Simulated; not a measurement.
Level of theory: DFT PBE, scalar-relativistic, plane waves, PAW. Cutoff 420 eV, Γ-centred meshes of about 0.25 Å⁻¹ or finer for metals and 0.3 Å⁻¹ for insulators (2π included), Gaussian smearing. These runs have no spin polarisation.

All energies are static (0 K, no zero-point motion).

Two relaxed structures of TiSb2N3:

A.

```xyz
6
Lattice="4.0728 0.0000 0.0000 0.0000 7.8259 0.0000 0.0000 0.0000 3.1034" Properties=species:S:1:pos:R:3 pbc="T T T"
Ti    2.0364    3.9129    2.5418
Sb    0.0000    6.1716    0.9524
Sb    0.0000    1.6543    0.9524
N     2.0364    2.5502    1.1324
N     2.0364    5.2757    1.1324
N     0.0000    0.0000    2.3726
```

B.

```xyz
6
Lattice="3.4696 0.0000 0.0000 0.0000 3.4883 0.0000 0.0000 0.0000 7.9483" Properties=species:S:1:pos:R:3 pbc="T T T"
Ti    1.7348    1.7442    5.6663
Sb    1.7348    0.0000    0.4762
Sb    0.0000    0.0000    3.4368
N     0.0000    1.7442    7.9241
N     0.0000    1.7442    6.5556
N     1.7348    1.7442    3.7599
```

Question: Which is lower in energy, and by how much?

Answer: A is lower, by 24 meV/atom. A has space group Pmm2 (No. 25), 16.5 Å³/atom and no gap on its mesh; B has space group Pmm2 (No. 25), 16.0 Å³/atom and no gap. Counting N atoms around Sb and Ti (those within 1.25 times the shortest such distance or 1.15 times the sum of covalent radii; a plus sign parts nearer from farther groups; the shortest distance is added where it is long for a bond; a slash parts the counts of unlike sites), A has Ti 2+2, Sb 4 and B has Ti 3, Sb 4 from 2.5 Å/4+4 from 2.5 Å. B holds N–N pairs (shortest 1.37 Å); in A the shortest N–N distance is 2.73 Å. Even the lower one lies +0.31 eV/atom against the reference forms of the elements (uncorrected), so neither is stable at this level. Both come from trial cells of a structure search, whose lowest cell (R-3m, 14.4 Å³/atom) lies 104 meV/atom below the lower of the two.

The k mesh leaves some 4 meV/atom of noise in the energy of each metallic cell. These runs have no spin–orbit coupling, which can matter for Sb. Cells relaxed within their symmetry can be saddle points. Some structure types and database cells were kept out of the candidates from the start, so a known form may be missing.

Run times: 3 of the runs behind this (PBE cell relaxation; inputs of 6 atoms) took 50 s to 9.2 min of wall time each, on one thread of Arm Neoverse V1. Launch command: `dft run input.yaml --threads 1 --pin off --max-ram 2560MiB --backend cpu --events-out ev --progress --plain --runs-dir out`. The hosts were shared with other jobs. The program was a development build.
